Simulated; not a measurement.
Put NiGe₂O₃ in P4mm (No. 99): Ni on 1b; Ge on 1a and 1a; O on 1b and 2c.

The calculation used DFT PBE, scalar-relativistic, plane waves, PAW. Cutoff 420 eV, Γ-centred mesh, Gaussian smearing, collinear spin.

The zero of energy is the elements' standard structures at the same level (O₂ as a molecule); no fitted shifts are applied.

Question: Give the relaxed lattice parameters and positions.

Answer:

Space group P4mm (No. 99). a = 3.518 Å, b = 3.518 Å, c = 6.516 Å, α = 90.00°, β = 90.00°, γ = 90.00°
```
atom  site  symmetry       x       y       z
  Ni    1b       4mm  0.5000  0.5000  0.7316
  Ge    1a       4mm  0.0000  0.0000  0.0386
  Ge    1a       4mm  0.0000  0.0000  0.4456
   O    1b       4mm  0.5000  0.5000  0.0346
   O    2c      2mm. 0.5000  0.0000  0.5811
```

Ni has 5 O at 1.97–2.01 Å; Ge on its first site is surrounded by 4 O at 2.49 Å and 1 Ge at 2.65 Å; around Ge on its second site lie 4 O at 1.97 Å and 1 Ge at 2.65 Å; O on a site of symmetry 4mm has 1 Ni at 1.97 Å and 4 Ge at 2.49 Å; 1 more site not described. Another local minimum with the same sites may exist.

Question: And its energy and gap?

Answer: The formation energy is −0.66 eV/atom. The gap on the 10×10×6 mesh of the 6-atom cell is 0 eV (a metal) and the net moment per atom is 0.33 μB. The moment by site is Ni 1.4; O 0.1, 0.2 (×2) μB.

The last run used collinear spin and Gaussian smearing of 0.10 eV. In such compounds of Ni a zero gap at this level may well be an artefact, since no Hubbard U is applied. Another magnetic order may lie lower. Symmetry constrained the relaxation, so the result can be a saddle point. Another cell of the same search, in Cm, lies 291 meV/atom lower, so this cell isn't the stable form at this level. Site moments count only spheres around the atoms; the net moment includes the space between them.

Cost: 4 of the runs behind this (inputs of 6 atoms; 1 unconverged or failed) lasted 62 s to 5.8 min of wall time each, on one thread of Intel Xeon 6975P-C (Granite Rapids). Launch command: `dft run input.yaml --threads 1 --pin off --max-ram 2560MiB --backend cpu --events-out ev --progress --plain --runs-dir out`. The hosts were shared, so the times are rough. The program was a development build.
